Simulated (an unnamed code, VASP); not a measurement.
# Si: VASP beside the unnamed code

```xyz
6
Lattice="4.9630 0.0000 0.0000 0.0000 4.9630 0.0000 0.0000 0.0000 4.9630" Properties=species:S:1:pos:R:3 pbc="T T T"
Si    1.2408    2.4815    0.0000
Si    3.7223    2.4815    0.0000
Si    0.0000    1.2408    2.4815
Si    0.0000    3.7223    2.4815
Si    2.4815    0.0000    1.2408
Si    2.4815    0.0000    3.7223
```

Alike in both runs: task relaxation of cell and atoms; functional PBE; k mesh 4 × 4 × 4; occupations gaussian, width 0.1 eV; no spin polarisation.

```csv
,VASP,unnamed code
version,VASP 6.6.1,unnamed code
potentials or method,"VASP PAW PBE potentials, release 64 (Si)","scalar-relativistic, plane waves, PAW"
plane-wave cutoff (eV),600,420
valence electrons in the cell,24,24
```

|  | VASP | unnamed code | unnamed code less VASP |
| --- | --- | --- | --- |
| gap on the k mesh at the Fermi level, each at its own relaxed structure (eV) | none | none | - |
| relaxed volume (Å³/atom) | 16.78 | 16.83 | +0.046 |
| relaxed cell length with the largest relative difference (Å) | 4.653 | 4.657 | +0.0043 |
| energy change over the relaxation (meV/atom) | -125 | -124 | +0.5 |

A gap of «none» marks a metal or a gap that the smearing closes.

Caveats: the volume moved by over 15 %.

Time and hardware:

- unnamed code: 9.1 s of wall time on 1 thread of an Arm Neoverse V1, started by `dft run input.yaml --threads 1 --pin off --max-ram 2048MiB --backend cpu --events-out ev --progress --plain --runs-dir out`.

Each run was timed once on a host shared with other jobs, which can slow it. The unnamed code's time covers its whole relaxation, of 5 steps. The unnamed code was a development build. These times show the scale of the cost.
